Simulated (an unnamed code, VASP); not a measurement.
# ZrH6 in VASP and in the unnamed code

```xyz
7
Lattice="3.3764 0.0000 0.0000 0.0000 3.3764 0.0000 0.0000 0.0000 3.3764" Properties=species:S:1:pos:R:3 pbc="T T T"
Zr    1.6882    1.6882    1.6882
H     0.0000    0.0000    2.2018
H     0.0000    0.0000    1.1747
H     0.0000    2.2018    0.0000
H     0.0000    1.1747    0.0000
H     1.1747    0.0000    0.0000
H     2.2018    0.0000    0.0000
```

Change from the starting cell: species swapped into the CeB6 type (Pm-3m, No. 221).

Alike in both runs: functional PBE; k mesh 4 × 4 × 4; occupations gaussian, width 0.1 eV; no spin polarisation.

The unnamed code relaxed the structure, and its values are those at the end. VASP's run is a single point on that final structure, the one shown.

```csv
,VASP,unnamed code
version,VASP 6.6.1,unnamed code
potentials or method,"VASP PAW PBE potentials, release 64 (Zr_sv, H)","scalar-relativistic, plane waves, PAW"
plane-wave cutoff (eV),520,420
valence electrons in the cell,18,18
```

```tsv
	VASP	unnamed code	unnamed code less VASP
gap on the k mesh at the Fermi level (eV)	none	none	-
pressure (GPa)	-0.2	0.0	+0.24
rms of the force components (eV/Å)	0.005	0.003	-0.0015
```

A gap of «none» marks a metal or a gap that the smearing closes. With one functional, cell and mesh, what is left measures potentials, basis and numerics.

Caveats: the k mesh is coarse (spacing up to 0.47 Å⁻¹), so the values aren't converged.

Cost of the runs:

|  | VASP | unnamed code |
| --- | --- | --- |
| wall time | not given | 5.6 s |
| run on | 1 core | 1 thread |
| processor | AMD EPYC 9R45 (Zen 5) | Intel Xeon Platinum 8375C (Ice Lake) |
| launch command | `mpirun -np 1 vasp_std > vasp.out` | `dft run input.yaml --threads 1 --pin off --max-ram 2048MiB --backend cpu --events-out ev --progress --plain --runs-dir out` |

Each time is that of a single run on a host shared with other jobs, which can slow it. The unnamed code's time covers its whole relaxation, of 8 steps. The unnamed code was a development build. These times show the scale of the cost.
